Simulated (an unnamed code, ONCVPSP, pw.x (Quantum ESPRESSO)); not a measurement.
## What a changed setting does to a pw.x run (fcc Th)

Potential: optimised norm-conserving Vanderbilt (ONCV), ONCVPSP 4.0.1, PBE; core [Xe] 4f14 5d10, reference 6s2 6p6 6d2 7s2; waves: 6s+7s: rc 2.65 bohr, ncon 5, nbas 8, qcut 4.7 1/bohr, 2 projectors; 6p: rc 3.10 bohr, ncon 4, nbas 8, qcut 4.7 1/bohr, 2 projectors, debl 3 Ha; 6d: rc 3.20 bohr, ncon 4, nbas 8, qcut 2.6 1/bohr, 2 projectors, debl 1.6 Ha; f scattering state at 0.14 Ha: rc 3.35 bohr, ncon 4, nbas 7, qcut 3.2 1/bohr, 1 projector; local part: polynomial inside 1.80 bohr (lpopt 5, dvloc0 2 Ha); core correction: Teter function fitted to the true core (icmod 2), fcfact 0.3. In the f channel the program set the typed energies aside and used -0.140 Ha.

The reference run (k-mesh 11³, cutoffs 50/200 Ry, Fermi–Dirac 0.01 Ry, mixing_beta 0.4, conv_thr 1e-9, no spin) gives -1.47 GPa at 32.879 Å³/atom, where all-electron LAPW gives -1.02 GPa. This run, with its own iteration cap, changes degauss to 0.02.

```
&control
  calculation='scf', prefix='x', pseudo_dir='./', outdir='./tmp', tstress=.true., disk_io='none'
/
&system
  ibrav=0, nat=1, ntyp=1, ecutwfc=50, ecutrho=200, nbnd=14,
  occupations='smearing', smearing='fd', degauss=0.02
/
&electrons
  conv_thr=1e-09, mixing_beta=0.4, electron_maxstep=50
/
ATOMIC_SPECIES
Th 1.0 Th.UPF
CELL_PARAMETERS angstrom
  0.00000000 2.54270631 2.54270631
  2.54270631 0.00000000 2.54270631
  2.54270631 2.54270631 0.00000000
ATOMIC_POSITIONS crystal
Th 0.0000 0.0000 0.0000
K_POINTS automatic
11 11 11 0 0 0
```

```bash
pw.x < Th.scf.in > Th.scf.out
```

Problem. How does the run end?

Solution. It converges in 7 iterations; the free energy moves by -157.5 meV/atom and the pressure by +0.91 GPa. In a metal, with Fermi–Dirac smearing, F lies below its zero-width value by a term in the square of the width.

```
Message from routine setup:
     using ibrav=0 with symmetry is DISCOURAGED, use correct ibrav instead
     lattice parameter (alat)  =       6.7953  a.u.
     unit-cell volume          =     221.8785 (a.u.)^3
     number of electrons       =        12.00
     number of Kohn-Sham states=           14
     kinetic-energy cutoff     =      50.0000  Ry
     charge density cutoff     =     200.0000  Ry
     scf convergence threshold =      1.0E-09
     Exchange-correlation= PBE
     number of k points=    56  Fermi-Dirac smearing, width (Ry)=  0.0200
     iteration #  1     ecut=    50.00 Ry     beta= 0.40
     total energy              =     -87.15512113 Ry
     estimated scf accuracy    <       0.00424966 Ry
     iteration #  2     ecut=    50.00 Ry     beta= 0.40
     total energy              =     -87.15549487 Ry
     estimated scf accuracy    <       0.00104633 Ry
     iteration #  3     ecut=    50.00 Ry     beta= 0.40
     total energy              =     -87.15566805 Ry
     estimated scf accuracy    <       0.00009878 Ry
     iteration #  4     ecut=    50.00 Ry     beta= 0.40
     total energy              =     -87.15568191 Ry
     estimated scf accuracy    <       0.00000171 Ry
     iteration #  5     ecut=    50.00 Ry     beta= 0.40
     total energy              =     -87.15568233 Ry
     estimated scf accuracy    <       0.00000032 Ry
     iteration #  6     ecut=    50.00 Ry     beta= 0.40
     total energy              =     -87.15568241 Ry
     estimated scf accuracy    <          7.1E-09 Ry
     iteration #  7     ecut=    50.00 Ry     beta= 0.40
     the Fermi energy is    15.0793 ev
!    total energy              =     -87.15568243 Ry
     estimated scf accuracy    <          1.6E-10 Ry
     smearing contrib. (-TS)   =      -0.03198304 Ry
     The total energy is F=E-TS. E is the sum of the following terms:
     one-electron contribution =       0.80768173 Ry
     hartree contribution      =       6.30855639 Ry
     xc contribution           =     -25.53883536 Ry
     ewald contribution        =     -68.70110215 Ry
     convergence has been achieved in   7 iterations
          total   stress  (Ry/bohr**3)                   (kbar)     P=       -5.64
     Message from routine punch:
     Nothing written, as per user request (disk_io='none')
```

The run took about 10 s on one core of a shared host (Intel(R) Xeon(R) 6975P-C, 192 threads, 756 GiB, load 135).

The version of Quantum ESPRESSO was 7.5.
